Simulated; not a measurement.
## What DFT gives for NaTaS2

```yaml
crystal:
  lattice:
    - [1.67549, 2.90204, 0.00000]
    - [-1.67549, 2.90204, 0.00000]
    - [0.00000, 0.00000, 14.45525]
  atoms:
    - { symbol: S, position: [0.33330, 0.33340, 0.14200] }
    - { symbol: S, position: [0.66660, 0.66670, 0.64200] }
    - { symbol: S, position: [0.33330, 0.33340, 0.35800] }
    - { symbol: S, position: [0.66670, 0.66670, 0.85800] }
    - { symbol: Ta, position: [0.00000, 0.00000, 0.25000] }
    - { symbol: Ta, position: [0.00000, 0.00000, 0.75000] }
    - { symbol: Na, position: [0.00000, 0.00000, 0.00000] }
    - { symbol: Na, position: [0.00000, 0.00000, 0.50000] }
```

The numbers come from plane-wave PAW DFT: r2SCAN, no spin polarisation, 500 eV, 9×9×2 Γ-centred k points, gaussian occupations (width 0.0207 eV). Nothing was relaxed.

Formation energy: -1.37 eV an atom against the elements' usual phases (free molecules for gases, crystals otherwise, with no correction for O₂ or N₂), so it is bound against them; other compounds may still compete. Relaxing would lower it.
Contacts: S–Ta at 2.49 Å: least valence density 0.50 e/Å³ and ELF 0.30 there. S–Na at 2.82 Å: least valence density 0.09 e/Å³ and ELF 0.02 there, a closed-shell (ionic or weak) contact. Both are smooth PAW fields, read partly inside the augmentation spheres.
Stress: The pressure is 1.4 GPa (compression positive), so with the atoms held at these fractions the cell would first expand. The principal stresses -1.0, 2.5, 2.5 GPa differ, so its shape would change too.
Electronic structure: The gap is 0.77 eV, indirect (the least direct gap found is 1.55 eV). A semilocal functional usually gives too small a gap.
Charges: Bader charges in e: Na +0.84, Ta +1.61, S -1.23. In the mean Ta gives up most and S takes most.

Origin: a known structure type with other elements, at an estimated volume, so it need not be a known compound.

Time and hardware: the run behind this (8 atoms in its input) took 2.1 min of wall time on one thread (processor not recorded). Command: `dft run input.yaml --threads 1 --pin off --max-ram 2560MiB --backend cpu --events-out ev --progress --plain --runs-dir out`. The program was a development build.
